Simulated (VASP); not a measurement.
# Ge₇Se₈: nudged elastic band

Ge₇Se₈, defect, 15 atoms in the cell. PBE, nudged elastic band; PAW potentials Se, Ge_d (PBE set).

Path: a Ge atom hops into a neighbouring Ge vacancy; Moving images: 1.

## Input

INCAR.step1:
```
PREC     = Normal         # precision mode
ENCUT    = 350            # plane-wave cutoff, eV
EDIFF    = 1E-6           # SCF threshold, eV
ISMEAR   = 0              # smearing method
SIGMA    = 0.05           # smearing width, eV
LREAL    = F              # projectors in reciprocal space
LASPH    = T              # aspherical terms in the spheres
NELM     = 100            # most SCF steps
ALGO     = Normal         # electronic algorithm
LWAVE    = F              # write WAVECAR
LCHARG   = F              # write CHGCAR
ISYM     = 0            
IBRION   = 2              # ionic algorithm
NSW      = 100            # ionic steps
ISIF     = 2              # what is computed and relaxed
EDIFFG   = -0.02          # ionic threshold
POTIM    = 0.5            # step
KPAR     = 8             
```

INCAR.step3, as INCAR.step1 but for:
```
- IBRION = 2
- ISIF = 2
- EDIFFG = -0.02
- POTIM = 0.5
+ IBRION = 1
+ POTIM = 0.3
+ EDIFFG = -0.05
+ SPRING = -5
+ IMAGES = 1
```

KPOINTS:
```
k-points
0
Gamma
  3 3 3
```

00/POSCAR:
```
Ge7Se8
1.0
    0.0000000000      3.8200000000      4.3800000000
   10.7900000000      0.0000000000      4.3800000000
   10.7900000000      3.8200000000      0.0000000000
Se Ge
8 7
Direct
    0.2966015276      0.1816861830      0.9536388793
    0.7940450567      0.6788988318      0.4561843439
    0.3122308147      0.7045997308      0.9370375932
    0.8160737553      0.2363620529      0.4333532983
    0.1896346134      0.7924983595      0.5624327323
    0.6876951147      0.2942338738      0.0609523200
    0.1706255159      0.3050372264      0.5477788599
    0.7021162917      0.7731763848      0.0794679868
    0.2571985112      0.8862060449      0.9927306930
    0.1254573754      0.2506419065      0.1250685145
    0.6294110086      0.7522958624      0.6211505879
    0.3990309350      0.2561003990      0.3787473146
    0.8704498143      0.7843119770      0.8504587928
    0.7591912123      0.1145964315      0.9985909897
    0.2517384532      0.6218547356      0.4909070937
```

01/POSCAR:
```
Ge7Se8
1.0
    0.0000000000      3.8200000000      4.3800000000
   10.7900000000      0.0000000000      4.3800000000
   10.7900000000      3.8200000000      0.0000000000
Se Ge
8 7
Direct
    0.3149125459      0.1812903167      0.9679262144
    0.7974294447      0.6960995789      0.4530768884
    0.3111447050      0.6972283191      0.9544068402
    0.8137839882      0.2124649739      0.4531369223
    0.1901903304      0.7866070312      0.5777265335
    0.6881097431      0.2719511470      0.0781550541
    0.1872577616      0.3032354581      0.5636549396
    0.7043417772      0.7889447940      0.0780801600
    0.2529566867      0.8739079986      1.0175284469
    0.1148099748      0.2401476272      0.1382072312
    0.6308609112      0.7268639698      0.6504269523
    0.3865579361      0.2440614695      0.3937702472
    0.8702758018      0.7573211202      0.8816233400
    0.7502450723      0.2418500100      0.7665622899
    0.2486233209      0.6105261858      0.5142179400
```

02/POSCAR:
```
Ge7Se8
1.0
    0.0000000000      3.8200000000      4.3800000000
   10.7900000000      0.0000000000      4.3800000000
   10.7900000000      3.8200000000      0.0000000000
Se Ge
8 7
Direct
    0.3332235642      0.1808944504      0.9822135496
    0.8008138328      0.7133003260      0.4499694329
    0.3100585953      0.6898569073      0.9717760871
    0.8114942212      0.1885678949      0.4729205463
    0.1907460475      0.7807157029      0.5930203347
    0.6885243716      0.2496684203      0.0953577882
    0.2038900073      0.3014336897      0.5795310193
    0.7065672627      0.8047132032      0.0766923332
    0.2487148621      0.8616099523      1.0423262009
    0.1041625742      0.2296533479      0.1513459478
    0.6323108137      0.7014320772      0.6797033167
    0.3740849373      0.2320225401      0.4087931798
    0.8701017892      0.7303302634      0.9127878871
    0.7412989322      0.3691035885      0.5345335901
    0.2455081887      0.5991976359      0.5375287863
```

POSCAR.step1:
```
Ge7Se8
1.0
    0.0000000000      3.8200000000      4.3800000000
   10.7900000000      0.0000000000      4.3800000000
   10.7900000000      3.8200000000      0.0000000000
Se Ge
8 7
Direct
    0.3025000000      0.2005000000      0.9475000000
    0.8025000000      0.7005000000      0.4475000000
    0.2995000000      0.6975000000      0.9505000000
    0.7995000000      0.1975000000      0.4505000000
    0.2005000000      0.8025000000      0.5495000000
    0.7005000000      0.3025000000      0.0495000000
    0.1975000000      0.2995000000      0.5525000000
    0.6975000000      0.7995000000      0.0525000000
    0.2385000000      0.8675000000      0.0115000000
    0.1325000000      0.2615000000      0.1175000000
    0.6325000000      0.7615000000      0.6175000000
    0.3675000000      0.2385000000      0.3825000000
    0.8675000000      0.7385000000      0.8825000000
    0.7615000000      0.1325000000      0.9885000000
    0.2615000000      0.6325000000      0.4885000000
```

POSCAR.step2:
```
Ge7Se8
1.0
    0.0000000000      3.8200000000      4.3800000000
   10.7900000000      0.0000000000      4.3800000000
   10.7900000000      3.8200000000      0.0000000000
Se Ge
8 7
Direct
    0.3025000000      0.2005000000      0.9475000000
    0.8025000000      0.7005000000      0.4475000000
    0.2995000000      0.6975000000      0.9505000000
    0.7995000000      0.1975000000      0.4505000000
    0.2005000000      0.8025000000      0.5495000000
    0.7005000000      0.3025000000      0.0495000000
    0.1975000000      0.2995000000      0.5525000000
    0.6975000000      0.7995000000      0.0525000000
    0.2385000000      0.8675000000      0.0115000000
    0.1325000000      0.2615000000      0.1175000000
    0.6325000000      0.7615000000      0.6175000000
    0.3675000000      0.2385000000      0.3825000000
    0.8675000000      0.7385000000      0.8825000000
    0.7385000000      0.3675000000      0.5115000000
    0.2615000000      0.6325000000      0.4885000000
```

Commands (each step's output is kept before the next begins):
```
cat potpaw_PBE.64/Se/POTCAR potpaw_PBE.64/Ge_d/POTCAR > POTCAR
cp INCAR.step1 INCAR
cp POSCAR.step1 POSCAR
mpirun -np 8 vasp_std > vasp.out
cp POSCAR.step2 POSCAR
mpirun -np 8 vasp_std > vasp.out
# 00 and 02 hold the relaxed ends, the second shifted as a whole so that the mean position stays; the images between are interpolated (pair-distance (IDPP))
cp INCAR.step3 INCAR
mpirun -np 8 vasp_std > vasp.out
```

## Result

- Barrier (eV): 0.760
- Barrier of the reverse step (eV): 0.759
- Energy of the second end over the first (eV): 0.001
- Top of the path (share of its length): 0.50
- Length of the path (Å): 3.51
- Steps of the band: 19
- Ionic steps, all stages: 68
- Electronic steps, all stages: 495

Energy along the relaxed band:

| Image | Distance along the path (Å) | Energy above the first end (eV) | Slope along the path (eV/Å) | Largest force across the path (eV/Å) |
|---|---|---|---|---|
| 0 | 0.000 | 0.000 | relaxed end |  |
| 1 | 1.756 | 0.760 | 0.002 | 0.048 |
| 2 | 3.513 | 0.001 | relaxed end |  |

The cell is SeGe (16 atoms) with one Ge atom missing.

The two ends have the same energy within 0.01 eV.

Limits: the run has no spin polarisation, which an open-shell defect would need; the cell holds 15 atoms, so the vacancy or interstitial meets its own images and the barrier isn't that of a lone defect; the middle image stays on the straight, symmetric line between the sites; a way around it wasn't tried; a single image in the middle can't show two humps with a dip between them, and says nothing of the springs.

VASP 6.6.1 took 1428 s on 8 cores (Intel Xeon Platinum 8488C (Sapphire Rapids)), a shared host.
